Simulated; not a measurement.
LaSi (FeB-type structure)

**The experiment.** The Crystallography Open Database holds a cell as deposited of orthorhombic LaSi (space group Pnma), temperature not stated (1967): axes, shortest first, 3.990, 6.020, 8.380 Å, 25.16 Å³/atom.

Method: PBE, scalar-relativistic; no spin polarisation; PAW, 420 eV, Γ-centred 4×8×6 mesh, 0.05 eV Gaussian smearing; PAW files: the program's generated set soft_2.

```
La Si
1.0
     8.45420    0.00000    0.00000
     0.00000    4.01069    0.00000
     0.00000    0.00000    6.05930
La Si
4 4
Direct
  0.82012 0.25000 0.11375
  0.32012 0.25000 0.38625
  0.17988 0.75000 0.88625
  0.67988 0.75000 0.61375
  0.96674 0.25000 0.61660
  0.46674 0.25000 0.88340
  0.03326 0.75000 0.38340
  0.53326 0.75000 0.11660
```

The start was a prototype's sites filled with these elements; the Crystallography Open Database holds the compound in this structure.

The cell above was scaled in volume, and shape and atoms were relaxed at each volume within its symmetry. Energies are counted from the cell above.

Cell and atoms are those of this level's equilibrium.

```json
{"V (Å³/atom)": "24.269", "ΔE (meV/atom)": "18.33", "P from the stress (GPa)": "4.32"}
{"V (Å³/atom)": "24.654", "ΔE (meV/atom)": "9.47", "P from the stress (GPa)": "3.03"}
{"V (Å³/atom)": "25.168", "ΔE (meV/atom)": "2.28", "P from the stress (GPa)": "1.44"}
{"V (Å³/atom)": "25.682", "ΔE (meV/atom)": "0.00", "P from the stress (GPa)": "0.00"}
{"V (Å³/atom)": "26.195", "ΔE (meV/atom)": "2.17", "P from the stress (GPa)": "-1.32"}
{"V (Å³/atom)": "26.709", "ΔE (meV/atom)": "8.38", "P from the stress (GPa)": "-2.51"}
{"V (Å³/atom)": "27.479", "ΔE (meV/atom)": "24.37", "P from the stress (GPa)": "-4.07"}
{"V (Å³/atom)": "28.250", "ΔE (meV/atom)": "47.31", "P from the stress (GPa)": "-5.41"}
```

Task: Do the energies and the pressures agree? Compare −ΔE/ΔV between neighbouring points (1 meV/Å³ = 0.1602 GPa) with the mean of their pressures.

Result: 
```json
{"interval (Å³/atom)": "24.27 to 24.65", "−ΔE/ΔV (GPa)": "3.7", "mean P (GPa)": "3.7"}
{"interval (Å³/atom)": "24.65 to 25.17", "−ΔE/ΔV (GPa)": "2.2", "mean P (GPa)": "2.2"}
{"interval (Å³/atom)": "25.17 to 25.68", "−ΔE/ΔV (GPa)": "0.7", "mean P (GPa)": "0.7"}
{"interval (Å³/atom)": "25.68 to 26.20", "−ΔE/ΔV (GPa)": "-0.7", "mean P (GPa)": "-0.7"}
{"interval (Å³/atom)": "26.20 to 26.71", "−ΔE/ΔV (GPa)": "-1.9", "mean P (GPa)": "-1.9"}
{"interval (Å³/atom)": "26.71 to 27.48", "−ΔE/ΔV (GPa)": "-3.3", "mean P (GPa)": "-3.3"}
{"interval (Å³/atom)": "27.48 to 28.25", "−ΔE/ΔV (GPa)": "-4.8", "mean P (GPa)": "-4.7"}
```
They differ by 0.04 GPa at most.

Task: What do the two routes give for V0, B0 and B0′?

Result: A third-order Birch–Murnaghan fit of the energies: V0 = 25.68 Å³/atom, B0 = 69 GPa, B0′ = 4.1. A polynomial of P in ln V, with B = −dP/d ln V at P = 0: V0 = 25.68 Å³/atom, B0 = 69 GPa, B0′ = 3.8.

B0·V0 = 69.1 GPa × 25.68 Å³ = 11.08 eV/atom sets the scale: near the minimum ΔE ≈ ½ B0 V0 x², with x = V/V0 − 1, and a pressure of 0.7 GPa squeezes the volume by about 1 %. At the ends of the curve: x = −5.5 % predicts 16.7 meV/atom and the run gives 18.3; x = +10.0 % predicts 55.6 meV/atom and the run gives 47.3. The lopsidedness is anharmonic: atoms resist being pushed together more than being pulled apart.

**Against experiment.** PBE gives 4.011, 6.059, 8.454 Å and 25.68 Å³/atom, +2.1 % in volume (+0.7 % in length) from the database's cell. PBE usually overestimates volumes by a few per cent.

These numbers lack spin–orbit coupling. The run is a metal.

Wall times with 8 atoms in the input, where recorded: PBE fixed-volume relaxation (7 runs), 38 to 47 s each; PBE single point, 68 s. They ran on 4 threads of Arm Neoverse V1. Launch command: `dft run input.yaml --threads 4 --pin off --max-ram 8192MiB --backend cpu --events-out ev --progress --plain --runs-dir out`. This isn't a like-for-like benchmark. The hosts were shared with other jobs. The program was a development build.
